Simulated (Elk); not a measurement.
# Eigenvalues along a path: Rh (fcc type)

```yaml
crystal:
  lattice:
    - [0.00000, 1.87720, 1.87720]
    - [1.87720, 0.00000, 1.87720]
    - [1.87720, 1.87720, 0.00000]
  atoms:
    - { symbol: Rh, position: [0.00000, 0.00000, 0.00000] }
```

The cell is held at a set volume and isn't relaxed, so it needn't be at zero pressure.

Level of theory: DFT with LDA, with spin–orbit coupling, in Elk 11.2.3 (with local patches); a Γ-centred 18×18×18 k mesh, Fermi–Dirac smearing of 0.082 eV, R·Kmax = 7.5, lmax = 8, sphere radii Rh 2.32 bohr, no spin polarisation. all-electron APW+lo with Dirac cores.

This run: fcc.

Elk's basis wasn't converged run by run.

Path points, in fractions of the reciprocal vectors: Γ (0.000, 0.000, 0.000), X (0.500, 0.000, 0.500), U (0.625, 0.250, 0.625), K (0.375, 0.375, 0.750), L (0.500, 0.500, 0.500), W (0.500, 0.250, 0.750). The distance column jumps between branches of the path. Levels in eV from the Fermi level; bands 9 to 20, counted from the lowest band of the run. The gap is zero.

```
# k(1/Å) point b9 b10 b11 b12 b13 b14 b15 b16 b17 b18 b19 b20
0.000 Γ -8.37 -8.37 -3.43 -3.43 -3.43 -3.43 -3.18 -3.18 -1.04 -1.04 -1.04 -1.04
0.239 - -8.09 -8.09 -3.57 -3.57 -3.29 -3.29 -3.08 -3.08 -1.25 -1.25 -0.97 -0.97
0.478 - -7.30 -7.30 -4.06 -4.06 -2.87 -2.87 -2.66 -2.66 -1.74 -1.74 -0.76 -0.76
0.717 - -6.31 -6.31 -4.70 -4.70 -2.36 -2.36 -1.94 -1.94 -1.93 -1.93 -0.45 -0.45
0.956 - -5.88 -5.88 -5.37 -5.37 -1.70 -1.70 -1.14 -1.14 -1.03 -1.03 -0.08 -0.08
1.195 - -6.19 -6.19 -5.91 -5.91 -0.29 -0.29 -0.08 -0.08 0.20 0.20 0.31 0.31
1.434 - -6.59 -6.59 -6.24 -6.24 0.46 0.46 0.61 0.61 0.90 0.90 2.20 2.20
1.674 X -6.75 -6.75 -6.37 -6.37 0.57 0.57 0.96 0.96 1.22 1.22 3.23 3.23
1.871 - -6.61 -6.61 -6.23 -6.23 0.17 0.17 0.42 0.42 1.03 1.03 4.28 4.28
2.068 - -6.30 -6.30 -5.79 -5.79 -1.10 -1.10 -0.11 -0.11 0.79 0.79 6.09 6.09
2.265 U -5.90 -5.90 -5.10 -5.10 -2.24 -2.24 -0.74 -0.74 0.40 0.40 8.09 8.09
3.290 K -5.90 -5.90 -5.10 -5.10 -2.24 -2.24 -0.74 -0.74 0.40 0.40 8.09 8.09
3.512 - -5.36 -5.36 -4.34 -4.34 -3.24 -3.24 -1.40 -1.40 -0.14 -0.14 6.59 6.59
3.734 - -4.85 -4.85 -3.96 -3.96 -3.85 -3.85 -1.86 -1.86 -0.75 -0.75 4.50 4.50
3.956 - -4.80 -4.80 -4.27 -4.27 -3.61 -3.61 -2.09 -2.09 -1.41 -1.41 2.57 2.57
4.178 - -5.49 -5.49 -4.31 -4.31 -3.19 -3.19 -2.10 -2.10 -1.96 -1.96 0.90 0.90
4.400 - -6.49 -6.49 -4.10 -4.10 -2.95 -2.95 -2.52 -2.52 -1.77 -1.77 -0.32 -0.32
4.621 - -7.45 -7.45 -3.77 -3.77 -3.10 -3.10 -2.85 -2.85 -1.46 -1.46 -0.90 -0.90
4.843 - -8.13 -8.13 -3.51 -3.51 -3.34 -3.34 -3.11 -3.11 -1.16 -1.16 -1.04 -1.04
5.065 Γ -8.37 -8.37 -3.43 -3.43 -3.43 -3.43 -3.18 -3.18 -1.04 -1.04 -1.04 -1.04
5.307 - -8.08 -8.08 -3.51 -3.51 -3.33 -3.33 -3.10 -3.10 -1.12 -1.12 -1.09 -1.09
5.548 - -7.32 -7.32 -3.70 -3.70 -3.14 -3.14 -2.86 -2.86 -1.22 -1.22 -1.10 -1.10
5.790 - -6.54 -6.54 -3.46 -3.46 -3.11 -3.11 -2.78 -2.78 -0.97 -0.97 -0.78 -0.78
6.031 - -6.35 -6.35 -3.27 -3.27 -2.95 -2.95 -2.17 -2.17 -0.32 -0.32 -0.14 -0.14
6.273 - -6.47 -6.47 -3.47 -3.47 -3.17 -3.17 -0.37 -0.37 0.30 0.30 0.46 0.46
6.514 L -6.54 -6.54 -3.54 -3.54 -3.26 -3.26 0.54 0.54 0.62 0.62 0.71 0.71
6.712 - -6.38 -6.38 -3.60 -3.60 -3.19 -3.19 -0.76 -0.76 0.59 0.59 2.17 2.17
6.909 - -5.94 -5.94 -3.95 -3.95 -2.81 -2.81 -1.91 -1.91 0.51 0.51 3.85 3.85
7.106 - -5.36 -5.36 -4.46 -4.46 -2.88 -2.88 -2.14 -2.14 0.41 0.41 5.58 5.58
7.303 - -4.93 -4.93 -4.75 -4.75 -3.54 -3.54 -1.52 -1.52 0.47 0.47 7.34 7.34
7.501 - -5.25 -5.25 -4.28 -4.28 -3.95 -3.95 -1.28 -1.28 0.84 0.84 8.95 8.95
7.698 W -5.37 -5.37 -4.12 -4.12 -4.07 -4.07 -1.31 -1.31 1.05 1.06 9.71 9.71
7.907 - -5.64 -5.64 -5.07 -5.07 -2.87 -2.87 -0.94 -0.94 1.08 1.08 8.08 8.08
8.116 - -6.17 -6.17 -5.79 -5.79 -1.47 -1.47 -0.23 -0.23 1.08 1.08 6.18 6.18
8.325 - -6.59 -6.59 -6.22 -6.22 0.01 0.01 0.38 0.38 1.09 1.09 4.35 4.35
8.535 X -6.75 -6.75 -6.37 -6.37 0.57 0.57 0.96 0.96 1.22 1.22 3.23 3.23
```

Timing: the Elk run behind this took 87 s on one thread of Arm Neoverse V2. The command was `OMP_NUM_THREADS=1 elk`. The host was shared, so the time is rough.
